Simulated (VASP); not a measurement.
The system is HfTe2.

```
CELL_PARAMETERS angstrom
-2.78593 2.78593 3.43161
2.78593 -2.78593 3.43161
2.78593 2.78593 -3.43161
ATOMIC_POSITIONS crystal
Hf 0.50000 0.50000 0.00000
Te 0.50000 0.00000 0.50000
Te 0.00000 0.50000 0.50000
```

The cell was built by a generator and needn't be a form met in nature.

| Quantity | Value |
| --- | --- |
| Program | VASP 6.6.1 |
| Task | relaxation of cell and atoms |
| Functional | PBE |
| Potentials or basis | VASP PAW PBE potentials, release 64 (Hf_pv, Te) |
| Cutoff | 520 eV |
| k mesh | 4 × 4 × 4 |
| Occupations | gaussian, width 0.15 eV |
| Spin | no spin polarisation |

At the start: pressure -0.1 GPa; volume 35.51 Å³/atom.

Task: How do energy, volume and symmetry change on relaxing?

Result: Over 11 steps the energy falls by 20.0 meV/atom and the volume is 40.56 Å³/atom (+14.2 %); space group I4/mmm (No. 139, to 0.05 Å).

The path:
| step | energy change (eV) | largest force (eV/Å) | pressure (GPa) | volume (Å³) |
| --- | --- | --- | --- | --- |
| 1 | 0.0000 | 0.0000 | -0.12 | 106.54 |
| 2 | -0.0056 | 0.0000 | 0.67 | 106.11 |
| 3 | -0.0055 | 0.0000 | 0.90 | 106.00 |
| 4 | -0.0086 | 0.0000 | 0.90 | 106.54 |
| 5 | -0.0173 | 0.0000 | 0.81 | 108.15 |
| 6 | -0.0345 | 0.0000 | 1.02 | 111.33 |
| 7 | -0.0404 | 0.0000 | 1.74 | 117.51 |
| 8 | -0.0459 | 0.0000 | 1.38 | 115.08 |
| 9 | -0.0556 | 0.0000 | 0.82 | 117.12 |
| 10 | -0.0595 | 0.0000 | 0.41 | 118.63 |
| 11 | -0.0601 | 0.0000 | -0.24 | 121.67 |

Final structure:
```
CELL_PARAMETERS angstrom
-2.76255 2.76255 3.98573
2.76255 -2.76255 3.98573
2.76255 2.76255 -3.98573
ATOMIC_POSITIONS crystal
Hf 0.50000 0.50000 0.00000
Te 0.50000 0.00000 0.50000
Te 0.00000 0.50000 0.50000
```

Caveat: the k mesh is coarse (spacing up to 0.40 Å⁻¹), so the values aren't converged.

The PBE cell relaxation behind this (3 atoms in its input) took 59 s on one MPI rank of Intel Xeon Platinum 8488C (Sapphire Rapids). The command was `mpirun -np 1 vasp_std > vasp.out`. The host was shared with other jobs.
